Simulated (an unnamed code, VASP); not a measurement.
## One calculation of SrTe, two programs

Contents of POSCAR:

```
SrTe
1.0
    0.0000000000      3.7248317961      3.7248317961
    3.7248317961      0.0000000000      3.7248317961
    3.7248317961      3.7248317961      0.0000000000
Sr Te
1 1
Direct
    0.0000000000      0.0000000000      0.0000000000
    0.2500000000      0.2500000000      0.2500000000
```

INCAR.step1

```
SYSTEM = SrTe
PREC = Accurate
ENCUT = 520
EDIFF = 1E-5
ISMEAR = 0
SIGMA = 0.01
LREAL = .False.
LASPH = .True.
NELM = 80
ALGO = Normal
ISIF = 2
LWAVE = .True.
LCHARG = .False.
NBANDS = 15
GGA = PE
```

File INCAR.step2:

```
SYSTEM = SrTe
PREC = Accurate
ENCUT = 520
EDIFF = 1E-6
ISMEAR = 0
SIGMA = 0.01
LREAL = .False.
LASPH = .True.
NELM = 80
ALGO = Normal
ISIF = 2
LWAVE = .False.
LCHARG = .False.
GGA = PE
LHFCALC = .True.
HFSCREEN = 0.2079
PRECFOCK = Normal
NBANDS = 15
ISTART = 1
```

Contents of KPOINTS:

```
regular mesh
0
Gamma
  4 4 4
  0 0 0
```

Input for the unnamed code:

```yaml
crystal:
  lattice:
    - [0.0, 3.7248317961, 3.7248317961]
    - [3.7248317961, 0.0, 3.7248317961]
    - [3.7248317961, 3.7248317961, 0.0]
  atoms:
    - { symbol: Sr, position: [0.0, 0.0, 0.0] }
    - { symbol: Te, position: [0.25, 0.25, 0.25] }
kpoints:
  mp_grid: { grid: [4, 4, 4] }
hamiltonian:
  xc: hse06
scf:
  occupations: { method: fixed }
  n_extra_bands: 4
output:
  forces: true
  stress: true
  eigenvalues: true
```

The cell was built by a generator and needn't be a form met in nature.

Alike in both runs: task single point; functional HSE06; k mesh 4 × 4 × 4; no spin polarisation.

|  | VASP | unnamed code |
| --- | --- | --- |
| version | VASP 6.6.1 | unnamed code |
| potentials or method | VASP PAW PBE potentials, release 64 (Sr_sv, Te) | plane waves, PAW |
| plane-wave cutoff (eV) | 520 | 420 |
| occupations | gaussian, width 0.01 eV | fixed |
| valence electrons in the cell | 16 | 26 |

```tsv
	VASP	unnamed code	unnamed code less VASP
gap on the k mesh at the Fermi level (eV)	3.53	3.56	+0.031
pressure (GPa)	0.0	0.0	+0.02
```

The two sets of potentials don't hold the same shells in valence. The unnamed code warned: «stress_exchange_threshold_loose».

Caveats: the PAW data sets were made with another functional, which shifts forces and pressure a little (VASP); spin-orbit coupling is left out, which moves the levels of the heavy elements. A k mesh can miss the band edges.

Run times:

|  | unnamed code | VASP |
| --- | --- | --- |
| wall time | 32 s | not given |
| run on | 4 threads | 1 core |
| processor | not recorded | Intel Xeon Platinum 8488C (Sapphire Rapids) |
| launch command | `dft run input.yaml --threads 4 --pin off --max-ram 3686MiB --backend cpu --events-out ev --progress --plain --runs-dir out` | `mpirun -np 1 vasp_std > vasp.out` |

Each run was timed once on a host shared with other jobs, which can slow it. A run may also have computed things that aren't shown. The unnamed code was a development build.
